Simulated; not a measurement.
# CaF2 with Cs replacing Ca — gradients around a point defect

Defect: Cs replacing Ca, cell charge -1, 24 atoms; a supercell of CaF2 (fluorite type, Fm-3m) built from a measured structure from the Crystallography Open Database (COD), with the ions relaxed around the defect (PBE).

```cif
data_structure
_symmetry_space_group_name_H-M 'P 1'
_symmetry_Int_Tables_number 1
_cell_length_a 7.7244
_cell_length_b 7.7244
_cell_length_c 7.7244
_cell_angle_alpha 60.000
_cell_angle_beta 60.000
_cell_angle_gamma 60.000
_cell_volume 325.90
loop_
_atom_site_label
_atom_site_type_symbol
_atom_site_fract_x
_atom_site_fract_y
_atom_site_fract_z
_atom_site_occupancy
Cs1 Cs 0.00000 0.00000 0.00000 1
Ca2 Ca 0.00000 0.00000 0.50000 1
Ca3 Ca 0.00000 0.50000 0.00000 1
Ca4 Ca 0.00000 0.50000 0.50000 1
Ca5 Ca 0.50000 0.00000 0.00000 1
Ca6 Ca 0.50000 0.00000 0.50000 1
Ca7 Ca 0.50000 0.50000 0.00000 1
Ca8 Ca 0.50000 0.50000 0.50000 1
F9 F 0.14105 0.14105 0.14105 1
F10 F 0.14105 0.14105 0.57684 1
F11 F 0.14105 0.57684 0.14105 1
F12 F 0.13632 0.62123 0.62123 1
F13 F 0.57684 0.14105 0.14105 1
F14 F 0.62123 0.13632 0.62123 1
F15 F 0.62123 0.62123 0.13632 1
F16 F 0.62123 0.62123 0.62123 1
F17 F 0.37877 0.37877 0.37877 1
F18 F 0.37877 0.37877 0.86368 1
F19 F 0.37877 0.86368 0.37877 1
F20 F 0.42316 0.85895 0.85895 1
F21 F 0.86368 0.37877 0.37877 1
F22 F 0.85895 0.42316 0.85895 1
F23 F 0.85895 0.85895 0.42316 1
F24 F 0.85895 0.85895 0.85895 1
```

Sites (sets of like atoms) are named by element and the number of their first atom in this list.

The defect sits at fractional position (0.0000, 0.0000, 0.0000).

Level of theory: DFT, r2SCAN, plane waves and PAW, scalar-relativistic, 500 eV cutoff, Γ-centred 3×3×3 k-points, Fermi–Dirac smearing 0.01 eV, cell charge -1.

C_Q = eQV_zz/h, which is 24.18 MHz for Q = 1 b and V_zz = 10²¹ V/m²; η = (V_xx − V_yy)/V_zz.

Moments used: Q(133Cs) = -3.430 mb; Q(43Ca) = -40.80 mb. A dash for C_Q marks nuclei without such a moment.

(1) List the sites by distance from the defect with their parameters.

Answers

(1) The run is not spin-polarised.

```json
{"site": "Cs", "atoms alike": "1", "distance (Å)": "0.00", "V_zz (10²¹ V/m²)": "0.00", "η": "–", "C_Q (MHz)": "0"}
{"site": "F9", "atoms alike": "8", "distance (Å)": "2.67", "V_zz (10²¹ V/m²)": "-2.44", "η": "0.00", "C_Q (MHz)": "–"}
{"site": "Ca2", "atoms alike": "6", "distance (Å)": "3.86", "V_zz (10²¹ V/m²)": "-2.26", "η": "0.37", "C_Q (MHz)": "2.23"}
{"site": "F12", "atoms alike": "8", "distance (Å)": "4.54", "V_zz (10²¹ V/m²)": "-1.36", "η": "0.00", "C_Q (MHz)": "–"}
{"site": "Ca8", "atoms alike": "1", "distance (Å)": "5.46", "V_zz (10²¹ V/m²)": "0.00", "η": "–", "C_Q (MHz)": "0"}
```

In the pure host every site is cubic and has no gradient, so all of these come from the defect and its images.

The impurity has 8 F at 2.67 Å.

The defect repeats with the cell of 24 atoms, so it feels its images. Ca2, F12 and Ca8 lie about as near to a second image as to the first, so V_zz and η there (zeros too) aren't those beside a lone defect. The relaxation keeps the site symmetry m-3m of the start, so the impurity can't leave its site; a start off the site could end lower. A uniform background compensates the cell's charge. Without spin–orbit coupling (the program notes it for Cs) the gradients can shift by some per cent, and by up to a factor of two, as the program warns.

Time and hardware: the run behind this (24 atoms in its input) took 44 s of wall time on one thread of Intel Xeon Platinum 8175M (Skylake/Cascade Lake). The command was `dft run input.yaml --threads 1 --pin off --max-ram 2560MiB --backend cpu --events-out ev --progress --plain --runs-dir out`. The machine was shared, and the program was a development build.
